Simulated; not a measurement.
input.yaml

```yaml
crystal:
  lattice:
    - [4.3552605937, 0.0, 0.0]
    - [-2.1776302968, 3.7717663143, 0.0]
    - [0.0, 0.0, 14.2576036472]
  atoms:
    - { symbol: Sr, position: [1.0, 1.0, 0.0] }
    - { symbol: Sr, position: [1.0, 1.0, 0.5] }
    - { symbol: Sr, position: [0.3333333333, 0.6666666667, 0.25] }
    - { symbol: Sr, position: [0.6666666667, 0.3333333333, 0.75] }
hamiltonian:
  xc: rpbe
  pseudopotentials:
    kind: paw
    paw:
      Sr: "pseudopotentials/Sr.paw"
basis:
  ecutwfc: 420
  fft_grid_basis: typed
kpoints:
  mp_grid: { grid: [10, 10, 3], shift: [0, 0, 0] }
magnetization:
  spin_polarized: false
scf:
  occupations: { method: fermi_dirac, width: 0.1 }
  lower_state_search: "off"
output:
  stress: true
```

and its output:

```
Engine: dft, aarch64-unknown-linux-gnu
Pseudopotentials: kind: paw
Pseudopotential: Sr, paw, valence charge 10, recommended cutoff 420 eV (normal) 
Functional definition: RPBE
  parameter kappa = 0.804
  parameter beta = 0.06672455060314922
  exchange = rpbe_x(kappa = kappa, mu = beta*pi^2/3)
  correlation = pbe_c(beta = beta)
Crystal: 4 atoms, lattice volume = 234.210 Å³
Basis set: ecut = 420 eV, 4613 PW (Γ)
Bands: 24, of which v1, the nominal top of the filled ones, is band 20 counted from 1 (19 counted from 0)
Symmetry: 24 space group operations
Space group: P63/mmc (ITA 194), of the structure as read, at distance tolerance 6.2e-5 Å
k-points: 28 of 300
Non-local potential: Sr, projectors of the file, l = 0: 3, l = 1: 2, l = 2: 2
PAW form: soft (Blöchl's): semilocal exchange-correlation on the pseudo side does not see the compensation charge
PAW frozen core: Sr, regenerated for the run's functional, and the local potential with it (the file was generated under x = pbe(κ = 0.804, μ = 0.2195149727645171), c = pbe(β = 0.06672455060314922))
PAW one-centre angular grid: Sr, 110 points (default); XC on 64 Gauss nodes
Initial density: superposition of atomic densities (neutral atoms: chi_scale 0, normalization atom), corrected by the library's trained network
Initial wavefunctions: pseudopotential atomic-orbital guess
Functional: x = rpbe, c = pbe(β = 0.06672455060314922)
SCF iter   1: F=—  HF=-14204.186898 eV  |F-HF|=—  |Δ(HF+E_count)|=         —  Δρ=1.78e-3  dr2=1.01e-2  ethr=1.77e-3  ⟨swp⟩=10.4  Hψ=8179  notcnv=0
automatic band count: the SCF goes on with 28 bands, as 24 were too few: the levels above may hold too much charge
SCF iter   2: F=—  HF=-14204.190773 eV  |F-HF|=—  |Δ(HF+E_count)|=   3.87e-3  Δρ=1.26e-3  dr2=5.66e-3  ethr=2.52e-5  ⟨swp⟩=2.8  Hψ=1499  notcnv=0
SCF iter   3: F=—  HF=-14204.191931 eV  |F-HF|=—  |Δ(HF+E_count)|=   1.16e-3  Δρ=3.30e-4  dr2=5.13e-4  ethr=1.42e-5  ⟨swp⟩=2.2  Hψ=888  notcnv=0
SCF iter   4: F=—  HF=-14204.191852 eV  |F-HF|=—  |Δ(HF+E_count)|=   7.84e-5  Δρ=6.95e-5  dr2=2.89e-5  ethr=1.28e-6  ⟨swp⟩=1.0  Hψ=784  notcnv=0
SCF iter   5: F=—  HF=-14204.192119 eV  |F-HF|=—  |Δ(HF+E_count)|=   2.67e-4  Δρ=2.25e-5  dr2=8.56e-7  ethr=7.23e-8  ⟨swp⟩=2.9  Hψ=1449  notcnv=0
SCF iter   6: F=-14204.192120 eV  HF=-14204.192120 eV  |F-HF|=2.24e-8  |Δ(HF+E_count)|=   6.80e-7  Δρ=3.01e-6  dr2=1.46e-8  ethr=2.50e-10  ⟨swp⟩=5.9  Hψ=3148  notcnv=0
SCF 1 converged in 6 iterations: F = -14204.192120 eV  dr2 = 1.46e-8
SCF converged after 6 iterations
Free energy (F): -14204.192120 eV
Harris-Foulkes:  -14204.192120 eV  (|F-HF|=2.24e-8)
Internal energy: -14204.008089 eV  (E = F + TS)
E sigma→0 (E₀):  -14204.100104 eV
Entropy (-TS):   -0.184030 eV (-46.008 meV/atom)
Fermi energy:    4.730315 eV
--- Per-component energies (eV) ---
  E_band       = -562.967806
  E_kinetic    = 964.774004
  E_local      = -3148.395532  (includes V_loc(G=0)·N_el)
  E_nonlocal   = 806.871708
  E_hartree    = 805.060338
  E_xc         = -686.672197
  E_vxc        = -636.472139  (∫ρ·V_xc dr)
  E_paw        = -10803.322487  (= ΣΔE_a)
  E_vpaw       = -159.868125  (= ΣTr[D̂ρ^β])
  E_aug_tail   = -0.000004  (compensation charges beyond the density's cutoff)
  E_ewald      = -2142.056400
  E_core_change = -0.267519  (= ΣΔE_core)
  E_smearing   = -0.184030  (= −TS)
  E_closure    = 0.000000  (closes the sum)
  Σ components = -14204.192120   (vs F -14204.192120, Δ=0.00e0)
--- Stress (GPa, compression-positive) ---
        0.000206      -0.000000       0.000000
       -0.000000       0.000206       0.000000
        0.000000       0.000000       0.039417
  P = ⅓ Tr σ = 0.0133 GPa (0.133 kbar)
```

Cost: the RPBE equation of state behind this (4 atoms in its input) needed 4.5 s (wall time) on 2 threads (processor not recorded). The program was a development build.
